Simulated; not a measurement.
Input and output of a relaxation of cell and atoms on GaBSb2, ordered on the zincblende lattice (I-42d) with 8 atoms a cell (r2SCAN). The starting cell comes from a relaxation with PBE.

Input file:
```yaml
crystal:
  lattice:
    - [-2.8892573855, 2.8892573855, 5.6153910312]
    - [2.8892573855, -2.8892573855, 5.6153910312]
    - [2.8892573855, 2.8892573855, -5.6153910312]
  atoms:
    - { symbol: B, position: [0.0, 0.0, 0.0] }
    - { symbol: Sb, position: [0.375, 0.3247680341, 0.4497680341] }
    - { symbol: B, position: [0.75, 0.25, 0.5] }
    - { symbol: Sb, position: [0.0747680341, 0.625, -0.0502319659] }
    - { symbol: Ga, position: [0.5, 0.5, 0.0] }
    - { symbol: Sb, position: [0.875, 0.9252319659, 0.5502319659] }
    - { symbol: Ga, position: [0.25, 0.75, 0.5] }
    - { symbol: Sb, position: [0.6752319659, 0.125, 0.0502319659] }
kpoints:
  mp_grid: { grid: [6, 6, 6] }
hamiltonian:
  xc: r2scan
scf:
  occupations: { method: fermi_dirac, width: 0.02 }
relax:
  f_tol: 0.005
  cell: {}
output:
  write_density: true
  write_potential: true
  elf: true
  volumetric_format: npy
```

Command: `dft run input.yaml --threads 4 --pin off --max-ram 6451MiB --backend cpu --events-out ev --progress --plain --runs-dir out`. Wall time 2.4 min on 4 threads of Intel(R) Xeon(R) Processor @ 2.50GHz (Skylake/Cascade Lake), on a shared host; peak host memory 1.3 GiB.

Abridged output:
```
Functional definition: r2SCAN
Crystal: 8 atoms, lattice volume = 187.505 Å³
Basis set: ecut = 500 eV, 4805 PW (Γ)
Bands: 56, of which v1, the nominal top of the filled ones, is band 46 counted from 1 (45 counted from 0)
Symmetry: 8 space group operations
Space group: I-42d (ITA 122)
k-points: 30 of 216 (time reversal used)
SCF iter   1: HF=-33889.129652 eV  Δρ=7.20e-3  dr2=6.44e-2
preconditioner: auto → Resta (q_TF=auto, 2.423 Å⁻¹)  ε∞=3.4  [insulator: Δε(μ)=0.502 eV  σ=0.020 eV  ℏωp=19.6 eV]
SCF iter   2: HF=-33889.177628 eV  Δρ=2.29e-3  dr2=5.88e-3
SCF iter   3: HF=-33889.176978 eV  Δρ=1.63e-3  dr2=2.53e-3
SCF iter   4: HF=-33889.177107 eV  Δρ=2.72e-4  dr2=1.31e-4
SCF iter   5: HF=-33889.177136 eV  Δρ=8.29e-5  dr2=1.61e-5
SCF iter   6: HF=-33889.177188 eV  Δρ=1.92e-5  dr2=1.21e-6
SCF iter   7: HF=-33889.177188 eV  Δρ=5.17e-6  dr2=5.89e-8
SCF 1 converged in 7 iterations: F = -33889.177189 eV  dr2 = 5.89e-8
relax step 1: F+E_penalty+E_count = -33889.17718853 eV  max|allowed force component| = 1.657e-1 eV/Å  Δτ_max = 0.0000 Å  P = -1.659 GPa  Ω = 187.505 Å³
SCF 2 converged in 7 iterations: F = -33889.188752 eV  dr2 = 4.41e-8
relax step 2: F+E_penalty+E_count = -33889.18875229 eV  max|allowed force component| = 2.113e-1 eV/Å  Δτ_max = 0.0327 Å  P = +1.231 GPa  Ω = 180.287 Å³
SCF 3 converged in 6 iterations: F = -33889.206057 eV  dr2 = 6.16e-7
relax step 3: F+E_penalty+E_count = -33889.20605666 eV  max|allowed force component| = 2.589e-2 eV/Å  Δτ_max = 0.0196 Å  P = -0.015 GPa  Ω = 183.176 Å³
SCF 4 converged in 5 iterations: F = -33889.206231 eV  dr2 = 2.50e-8
relax step 4: F+E_penalty+E_count = -33889.20623080 eV  max|allowed force component| = 4.413e-3 eV/Å  Δτ_max = 0.0025 Å  P = -0.042 GPa  Ω = 183.237 Å³
SCF 5 converged in 5 iterations: F = -33889.206338 eV  dr2 = 5.94e-9
relax step 5: F+E_penalty+E_count = -33889.20633817 eV  max|allowed force component| = 6.096e-4 eV/Å  Δτ_max = 0.0003 Å  P = -0.002 GPa  Ω = 183.143 Å³
SCF 6 converged in 6 iterations: F = -33889.205730 eV  dr2 = 1.79e-11
relax step 6: F+E_penalty+E_count = -33889.20572993 eV  max|allowed force component| = 6.302e-4 eV/Å  Δτ_max = 0.0000 Å  P = -0.005 GPa  Ω = 183.143 Å³  (SCF on a basis re-selected at this cell)
Free energy (F): -33889.205730 eV
Fermi energy:    9.271196 eV
--- Per-component energies (eV) ---
  E_band       = -855.400900
  E_kinetic    = 1147.246183
  E_local      = -10872.793553
  E_nonlocal   = 2333.427946
  E_hartree    = 5000.313111
  E_xc         = -694.113357
  E_vxc        = -607.985407
  E_paw        = -22581.162803
  E_vpaw       = -2893.153769
  E_vtau       = 37.231812
  E_ewald      = -8222.804293
  E_core_change = 0.681124
--- Forces (eV/Å), atoms counted from 1 ---
  atom   1  B       0.00000      0.00000      0.00000
  atom   2  Sb    -0.00063      0.00000      0.00000
  atom   3  B       0.00000      0.00000      0.00000
  atom   4  Sb      0.00000    -0.00063      0.00000
  atom   5  Ga      0.00000      0.00000      0.00000
  atom   6  Sb      0.00063      0.00000      0.00000
  atom   7  Ga      0.00000      0.00000      0.00000
  atom   8  Sb      0.00000      0.00063      0.00000
--- Stress (GPa, compression-positive) ---
       -0.005661       0.000000       0.000000
        0.000000      -0.005661       0.000000
        0.000000       0.000000      -0.003951
  P = ⅓ Tr σ = -0.0051 GPa (-0.051 kbar)
--- Relaxed structure (5 steps of the walk, 5 accepted, 1 SCFs on fresh bases) ---
  F+E_penalty+E_count = -33889.20572993 eV   max|allowed force component| = 6.302e-4 eV/Å
  cell:  # Å, volume = 183.1427 Å³
    - [-2.864120, 2.864120, 5.581453]
    - [2.864120, -2.864120, 5.581453]
    - [2.864120, 2.864120, -5.581453]
  atoms:
    - { symbol: B, position: [0.000000, 0.000000, 0.000000] }
    - { symbol: Sb, position: [0.375000, 0.327408, 0.452408] }
    - { symbol: B, position: [0.750000, 0.250000, 0.500000] }
    - { symbol: Sb, position: [0.077408, 0.625000, -0.047592] }
    - { symbol: Ga, position: [0.500000, 0.500000, 0.000000] }
    - { symbol: Sb, position: [0.875000, 0.922592, 0.547592] }
    - { symbol: Ga, position: [0.250000, 0.750000, 0.500000] }
    - { symbol: Sb, position: [0.672592, 0.125000, 0.047592] }
```

Planar averages along the third cell vector, from rho_z.tsv and v_z.tsv (valence density with its augmentation; electrostatic potential energy of an electron, of which only differences have a meaning):
```
z (Å)  ρ (e/Å³)  v_es (eV)
 0.00     0.999       3.06
 0.26     0.896       3.28
 0.38     0.791       3.55
 0.64     0.568       4.37
 0.89     0.395       5.42
 1.15     0.285       6.49
 1.28     0.250       6.94
 1.53     0.212       7.56
 1.79     0.205       7.70
 1.92     0.212       7.56
 2.17     0.250       6.94
 2.43     0.333       5.97
 2.68     0.473       4.88
 2.81     0.568       4.37
 3.07     0.791       3.55
 3.32     0.972       3.11
 3.45     0.999       3.06
 3.70     0.896       3.28
 3.96     0.676       3.92
 4.09     0.568       4.37
 4.34     0.395       5.42
 4.60     0.285       6.49
 4.85     0.226       7.31
 4.98     0.212       7.56
 5.24     0.205       7.70
 5.49     0.226       7.31
 5.62     0.250       6.94
 5.87     0.333       5.97
 6.13     0.473       4.88
 6.39     0.676       3.92
 6.51     0.791       3.55
 6.77     0.972       3.11
```

In 5 steps the volume changed by -2.3 %; between the first SCF and the last, each on a basis chosen for its cell, the energy fell by 3.6 meV an atom. At the end: it is tetragonal, I-42d (No. 122); a = 5.728 Å, c = 11.163 Å in the conventional setting, 22.89 Å³ an atom. B is surrounded by 4 Sb at 2.31 Å; Sb is surrounded by 2 B at 2.31 Å and 2 Ga at 2.63 Å; Ga is surrounded by 4 Sb at 2.63 Å.

Simulation only: spin-unpolarised, and no claim that this is the phase found in nature.
